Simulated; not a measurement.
Start of a relaxation of ZnSn2N2:

```cif
data_structure
_symmetry_space_group_name_H-M 'P 1'
_symmetry_Int_Tables_number 1
_cell_length_a 5.5159
_cell_length_b 5.5159
_cell_length_c 4.5052
_cell_angle_alpha 90.000
_cell_angle_beta 90.000
_cell_angle_gamma 127.344
_cell_volume 108.98
loop_
_atom_site_label
_atom_site_type_symbol
_atom_site_fract_x
_atom_site_fract_y
_atom_site_fract_z
_atom_site_occupancy
Zn1 Zn 0.50000 0.50000 0.00000 1
Sn1 Sn 0.72649 0.27351 0.00000 1
Sn2 Sn 0.27351 0.72649 0.00000 1
N1 N 0.82763 0.82763 0.00000 1
N2 N 0.17237 0.17237 0.00000 1
```

Computed with an electronic-structure code, DFT PBE, scalar-relativistic, plane waves, PAW. Cutoff 420 eV, Gaussian smearing, Γ-centred meshes. Cell and atoms relax first on a coarse mesh, the cell is then made exact in the group found at 0.06 to 0.08 Å, and last on a converged mesh; the steps can't lower the symmetry of their start. No spin polarisation.

A guess keeps its type if space group and coordination stay and the shape of the cell changes little (axis ratios within about 15 %, angles within 6°); the volume may change.

Q: Does it keep its structure type, or change into something else?

A: It doesn't keep its type. The symmetry stays Cmmm (No. 65). The volume per atom grows by 12.5 %, from 21.8 to 24.5 Å³. The shortest distance goes from 1.60 Å (Zn–N) to 1.11 Å (N–N). The end holds N–N pairs as short as in free N₂ molecules (shortest 1.11 Å). Counting neighbours within 15 % of an atom's shortest distance, the start has N 2, Sn 3, Zn 2 and the end N 1, Sn 3, Zn 6. In detail, at the end around Zn lie 2 N at 2.63 Å, 2 Sn at 2.74 Å and 2 Zn at 3.03 Å; Sn is surrounded by 1 Zn at 2.74 Å, 2 Sn at 3.03 Å and 2 Sn at 3.30 Å; N is surrounded by 1 N at 1.11 Å and 1 Zn at 2.63 Å.

```cif
data_structure
_symmetry_space_group_name_H-M 'P 1'
_symmetry_Int_Tables_number 1
_cell_length_a 7.1066
_cell_length_b 7.1066
_cell_length_c 3.0279
_cell_angle_alpha 90.000
_cell_angle_beta 90.000
_cell_angle_gamma 126.713
_cell_volume 122.59
loop_
_atom_site_label
_atom_site_type_symbol
_atom_site_fract_x
_atom_site_fract_y
_atom_site_fract_z
_atom_site_occupancy
Zn1 Zn 0.50000 0.50000 0.00000 1
Sn1 Sn 0.71565 0.28435 0.00000 1
Sn2 Sn 0.28435 0.71565 0.00000 1
N1 N 0.91313 0.91313 0.00000 1
N2 N 0.08687 0.08687 0.00000 1
```

Energies over the elements count from the elements' standard structures at the same level (N₂ as a molecule), with no fitted energy shifts. The references include grey tin.

Q: At what energy does it end?

A: +0.30 eV/atom. A positive value: parting into the elements would lower its energy.

The last run used a 6×6×10 mesh (in the run's order of axes) for its 5-atom cell and Gaussian smearing of 0.10 eV. Symmetry constrained the relaxation, so the result can be a saddle point. Another cell of the same search, in R-3m, lies 56 meV/atom lower, so this cell isn't the stable form at this level.

Cost: 3 of the runs behind this (PBE cell relaxation; inputs of 5 atoms) needed 21 s to 1.8 min of wall time each, on one thread of Intel Xeon 6975P-C (Granite Rapids). Launch command: `dft run input.yaml --threads 1 --pin off --max-ram 2560MiB --backend cpu --events-out ev --progress --plain --runs-dir out`. The hosts were shared with other jobs. The program was a development build.
